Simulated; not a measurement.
A free-standing honeycomb monolayer of KH, relaxed with r2SCAN. In-plane lattice: a = 4.477 Å, b = 4.477 Å, γ = 120.0°; thickness between the outer nuclei 0.00 Å. Around K lie 3 H at 2.59 Å; around H lie 3 K at 2.59 Å.

```yaml
crystal:
  lattice:
    - [4.47744, 0.00000, 0.00000]
    - [-2.23872, 3.87757, 0.00000]
    - [0.00000, 0.00000, 24.60000]
  atoms:
    - { symbol: K, position: [0.33333, 0.66667, 0.33333] }
    - { symbol: H, position: [0.66667, 0.33333, 0.33333] }
```
Two periodic directions, a and b.

The questions ask for values computed with an electronic-structure code on this geometry. Simulation only: spin-unpolarised, and no claim that this is the phase found in nature.

Given (6×6×1 mesh): The r2SCAN gap is indirect, 3.57 eV (K to Γ), below the direct gap of 4.52 eV at Γ.

(1) Estimate the gap with LDA on 6×6×1.

(2) How does the gap change from r2SCAN to PBE (6×6×1)?

(3) How does the gap change from r2SCAN to HSE06 (6×6×1)?

(4) Estimate the gap with PBE0 on 6×6×1.

(5) What do these levels agree on?

Results:

(1) LDA gives an indirect gap of 3.05 eV, from K to Γ; the least direct gap is 3.81 eV at M. The gap differs by -0.52 eV from r2SCAN's.

(2) The PBE gap is indirect, 3.00 eV (K to Γ), below the direct gap of 3.99 eV at Γ. The gap differs by -0.57 eV from r2SCAN's.

(3) With HSE06 the valence top lies at K and the conduction bottom at Γ, 3.78 eV higher; the smallest vertical gap, at Γ, is 4.81 eV. The gap differs by +0.21 eV from r2SCAN's.

(4) PBE0 gives an indirect gap of 4.43 eV, from K to Γ; the least direct gap is 5.48 eV at Γ. The gap differs by +0.86 eV from r2SCAN's.

(5) r2SCAN covers 72 % of the step from PBE to HSE06. All these functionals give a gap of the same kind, indirect.

The meshes of the hybrids are coarse, so their gaps aren't converged to the digits shown.

Set aside, since their points miss a band edge that the other levels read or their mesh is too coarse: LC-ωPBE, Hartree-Fock.

Wall times with 2 atoms in the input: LDA single point, 2 s on 2 threads; PBE band structure, 3 s on 2 threads; r2SCAN single point, 5.9 s on 2 threads; r2SCAN relaxation, 7 s on one NVIDIA H100 GPU, with 2 threads; HSE06 single point, 19 s on one NVIDIA H100 GPU, with 2 threads; PBE0 single point, 26 s on one NVIDIA H100 GPU, with 2 threads; PBE relaxation, 32 s on one NVIDIA H100 GPU, with 2 threads. They ran on 2 threads of AMD EPYC 7R13 (Zen 3), plus one NVIDIA H100 GPU for 4 of the runs. The times give a sense of scale, and aren't a controlled comparison. The hosts were shared with other jobs. The program was a development build.
